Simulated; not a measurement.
input.yaml

```yaml
crystal:
  lattice:
    - [-1.3085367267, 1.3085367267, 1.3085367267]
    - [1.3085367267, -1.3085367267, 1.3085367267]
    - [1.3085367267, 1.3085367267, -1.3085367267]
  atoms:
    - { symbol: Be, position: [0.0, 0.0, 0.0] }
hamiltonian:
  xc: revpbe
  pseudopotentials:
    kind: paw
    paw:
      Be: "pseudopotentials/Be.paw"
basis:
  ecutwfc: 420
  fft_grid_basis: typed
kpoints:
  mp_grid: { grid: [20, 20, 20], shift: [0, 0, 0] }
magnetization:
  spin_polarized: false
scf:
  occupations: { method: fermi_dirac, width: 0.1 }
  lower_state_search: "off"
output:
  stress: true
```

and its output:

```
Engine: dft, aarch64-unknown-linux-gnu
Pseudopotentials: kind: paw
Pseudopotential: Be, paw, valence charge 2, recommended cutoff 420 eV (normal) 
Functional definition: revPBE
  parameter kappa = 1.245
  parameter beta = 0.06672455060314922
  exchange = pbe_x(kappa = kappa, mu = beta*pi^2/3)
  correlation = pbe_c(beta = beta)
Crystal: 1 atoms, lattice volume = 8.962 Å³
Basis set: ecut = 420 eV, 177 PW (Γ)
Bands: 5, of which v1, the nominal top of the filled ones, is band 1 counted from 1 (0 counted from 0)
Symmetry: 48 space group operations
Space group: Im-3m (ITA 229), of the structure as read, at distance tolerance 2.1e-5 Å
k-points: 256 of 8000
Non-local potential: Be, projectors of the file, l = 0: 2, l = 1: 2, l = 2: 1
PAW form: soft (Blöchl's): semilocal exchange-correlation on the pseudo side does not see the compensation charge
PAW frozen core: Be, regenerated for the run's functional, and the local potential with it (the file was generated under x = pbe(κ = 0.804, μ = 0.2195149727645171), c = pbe(β = 0.06672455060314922))
PAW one-centre angular grid: Be, 110 points (default); XC on 64 Gauss nodes
Initial density: superposition of atomic densities (neutral atoms: chi_scale 0, normalization atom), corrected by the library's trained network
Initial wavefunctions: pseudopotential atomic-orbital guess
Functional: x = revpbe(κ = 1.245, μ = 0.2195149727645171), c = pbe(β = 0.06672455060314922)
SCF iter   1: F=—  HF=-93.305701 eV  |F-HF|=—  |Δ(HF+E_count)|=         —  Δρ=1.64e-3  dr2=1.68e-4  ethr=1.77e-3  ⟨swp⟩=4.8  Hψ=11955  notcnv=0
SCF iter   2: F=—  HF=-93.305686 eV  |F-HF|=—  |Δ(HF+E_count)|=   1.44e-5  Δρ=7.97e-4  dr2=3.94e-5  ethr=8.41e-6  ⟨swp⟩=1.2  Hψ=3368  notcnv=0
SCF iter   3: F=—  HF=-93.305676 eV  |F-HF|=—  |Δ(HF+E_count)|=   9.78e-6  Δρ=1.00e-5  dr2=2.76e-9  ethr=1.97e-6  ⟨swp⟩=1.0  Hψ=1368  notcnv=0
iter 4 did not close the SCF: its close was put off for the readings that it lacked (scf_convergence_deferred on its scf_iter line)
SCF iter   4: F=-93.305676 eV  HF=-93.305676 eV  |F-HF|=2.70e-10  |Δ(HF+E_count)|=   3.37e-9  Δρ=2.62e-6  dr2=1.77e-10  ethr=1.38e-10  ⟨swp⟩=2.0  Hψ=1675  notcnv=0
iter 5 did not close the SCF: its close was put off for the readings that it lacked (scf_convergence_deferred on its scf_iter line)
SCF iter   5: F=-93.305676 eV  HF=-93.305676 eV  |F-HF|=4.83e-12  |Δ(HF+E_count)|=  2.73e-10  Δρ=3.54e-7  dr2=2.02e-12  ethr=8.83e-12  ⟨swp⟩=1.9  Hψ=1614  notcnv=0
SCF iter   6: F=-93.305676 eV  HF=-93.305676 eV  |F-HF|=7.11e-14  |Δ(HF+E_count)|=  4.96e-12  Δρ=5.87e-8  dr2=1.36e-13  ethr=1.00e-12  ⟨swp⟩=1.0  Hψ=3160  notcnv=0
SCF 1 converged in 6 iterations: F = -93.305676 eV  dr2 = 1.36e-13
SCF converged after 6 iterations
Free energy (F): -93.305676 eV
Harris-Foulkes:  -93.305676 eV  (|F-HF|=7.11e-14)
Internal energy: -93.299107 eV  (E = F + TS)
E sigma→0 (E₀):  -93.302392 eV
Entropy (-TS):   -0.006569 eV (-6.569 meV/atom)
Fermi energy:    7.840027 eV
--- Per-component energies (eV) ---
  E_band       = 4.872567
  E_kinetic    = 19.448737
  E_local      = 2.653474  (includes V_loc(G=0)·N_el)
  E_nonlocal   = 3.944440
  E_hartree    = 0.014069
  E_xc         = -19.206851
  E_vxc        = -20.006344  (∫ρ·V_xc dr)
  E_paw        = -60.099517  (= ΣΔE_a)
  E_vpaw       = -1.195877  (= ΣTr[D̂ρ^β])
  E_aug_tail   = -0.000001  (compensation charges beyond the density's cutoff)
  E_ewald      = -40.047536
  E_core_change = -0.005923  (= ΣΔE_core)
  E_smearing   = -0.006569  (= −TS)
  E_closure    = 0.000000  (closes the sum)
  Σ components = -93.305676   (vs F -93.305676, Δ=0.00e0)
--- Stress (GPa, compression-positive) ---
      -10.993714       0.000000       0.000000
        0.000000     -10.993714       0.000000
        0.000000       0.000000     -10.993714
  P = ⅓ Tr σ = -10.9937 GPa (-109.937 kbar)
```

The revPBE equation of state behind this took 0.72 s (wall time) on 2 threads of Arm Neoverse V1. The host was shared, so the time is rough. The program was a development build.
